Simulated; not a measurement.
CoP2 in the CdI2-type structure

Level of theory: DFT, PBEsol, scalar-relativistic, collinear spin; plane waves to 420 eV with PAW datasets, Γ-centred 12×12×6 mesh, 0.05 eV Gaussian smearing; PAW files: the program's generated set soft_2.

```cif
data_structure
_symmetry_space_group_name_H-M 'P 1'
_symmetry_Int_Tables_number 1
_cell_length_a 3.0150
_cell_length_b 3.0150
_cell_length_c 4.6063
_cell_angle_alpha 90.000
_cell_angle_beta 90.000
_cell_angle_gamma 120.000
_cell_volume 36.26
loop_
_atom_site_label
_atom_site_type_symbol
_atom_site_fract_x
_atom_site_fract_y
_atom_site_fract_z
_atom_site_occupancy
Co1 Co 0.00000 0.00000 0.00000 1
P1 P 0.33333 0.66667 0.31374 1
P2 P 0.66667 0.33333 0.68626 1
```

The cell came from substitution into a structure type; whether the compound takes it is for experiment to say.

Magnetic state: non-magnetic, site spin moments none.

The cell above was scaled in volume, and shape and atoms were relaxed at each volume within its symmetry. Energies are counted from the cell above.

Cell and atoms are those of this level's equilibrium.

```csv
V (Å³/atom),ΔE (meV/atom),P (GPa)
11.60,10.1,7.0
11.85,?,?
12.09,0.0,0.0
12.33,2.3,-2.9
12.57,8.6,-5.5
```

Question: Fill in the withheld row.

Answer: ΔE (meV/atom): 2.4, P (GPa): 3.3.

Question: What do the points give for the equilibrium volume, the bulk modulus and its pressure derivative (third-order Birch–Murnaghan)?

Answer: V0 = 12.08 Å³/atom, B0 = 154 GPa, B0′ isn't fixed: the energies give 6.0, and a fit of the pressures differs by over 0.35.

B0·V0 = 153.7 GPa × 12.08 Å³ = 11.59 eV/atom sets the scale: near the minimum ΔE ≈ ½ B0 V0 x², with x = V/V0 − 1, and a pressure of 1.5 GPa squeezes the volume by about 1 %. At the ends of the curve: x = −4.0 % predicts 9.2 meV/atom and the run gives 10.1; x = +4.0 % predicts 9.4 meV/atom and the run gives 8.6. The lopsidedness is anharmonic: atoms resist being pushed together more than being pulled apart.

The starting moments died out; a magnetic state reached from other starts isn't excluded. The run is a metal.

Time and hardware: 5 of the runs behind this (inputs of 3 atoms) took 3.3 to 8.1 s of wall time each (median 7.8 s), on 4 threads (processor not recorded). The program was a development build.
